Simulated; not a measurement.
## Li2RuBr3, before and after

The guess for Li2RuBr3 is an ordering in Fmmm (No. 69): Li/Ru share the H sites of a database cell of HBr. Its size is a rough estimate.

start:

Space group Fmmm (No. 69). a = 5.591 Å, b = 6.010 Å, c = 16.520 Å, α = 90.00°, β = 90.00°, γ = 90.00°
| atom | site | symmetry | x | y | z |
| --- | --- | --- | --- | --- | --- |
| Li | 8i | mm2 | 0.0000 | 0.0000 | 0.3333 |
| Ru | 4a | mmm | 0.0000 | 0.0000 | 0.0000 |
| Br | 8i | mm2 | 0.5000 | 0.0000 | 0.3333 |
| Br | 4b | mmm | 0.5000 | 0.0000 | 0.0000 |

Method: DFT PBE, scalar-relativistic, plane waves, PAW. Cutoff 420 eV, Gaussian smearing, Γ-centred meshes. Cell and atoms relax first on a coarse mesh, the cell is then made exact in the group found at 0.06 to 0.08 Å, and last on a converged mesh; the steps can't lower the symmetry of their start. Collinear spin, starting moments Ru 1.0 μB.

end:

Space group I4/mmm (No. 139). a = 3.816 Å, b = 3.816 Å, c = 16.305 Å, α = 90.00°, β = 90.00°, γ = 90.00°
```tsv
atom	site	symmetry	x	y	z
Li	4e	4mm	0.0000	0.0000	0.3417
Ru	2a	4/mmm	0.0000	0.0000	0.0000
Br	4e	4mm	0.5000	0.5000	0.3400
Br	2b	4/mmm	0.5000	0.5000	0.0000
```

The symmetry goes from Fmmm (No. 69) to I4/mmm (No. 139). The volume per atom shrinks by 14.5 %, from 23.1 to 19.8 Å³. The shortest distance goes from 2.75 Å (Li–Br and Ru–Br) to 2.58 Å (Li–Br). The end is written in a standard setting, so origin, axes and order of atoms can differ from the start's.

```
Volume per atom                             : 19.79 Å³
Density                                     : 4.96 g/cm³
Energy over the elements                    : −0.62 eV/atom
Gap on the 12×12×12 mesh of the 6-atom cell : 0 eV (a metal)
Net moment per atom                         : 0.02 μB
Moment by site                              : Ru 0.1 μB
```

Energies over the elements count from the elements' standard structures at the same level, with no fitted energy shifts. The references include crystalline Br. It lies below the elements, which doesn't yet make it stable against other compounds or structures.

The last run used collinear spin and Gaussian smearing of 0.10 eV. The reference form of Br is held partly by dispersion forces, which this level lacks. Another magnetic order may lie lower. A structure relaxed within its symmetry needn't be a true minimum. Site moments count only spheres around the atoms; the net moment includes the space between them.

Timing: of two of the runs behind this (PBE cell relaxation; inputs of 6 atoms), the shorter needed 2.9 min of wall time and the longer 11 min, on one thread of Arm Neoverse N1. Launch command: `dft run input.yaml --threads 1 --pin off --max-ram 2560MiB --backend cpu --events-out ev --progress --plain --runs-dir out`. The hosts were shared, and the program was a development build.
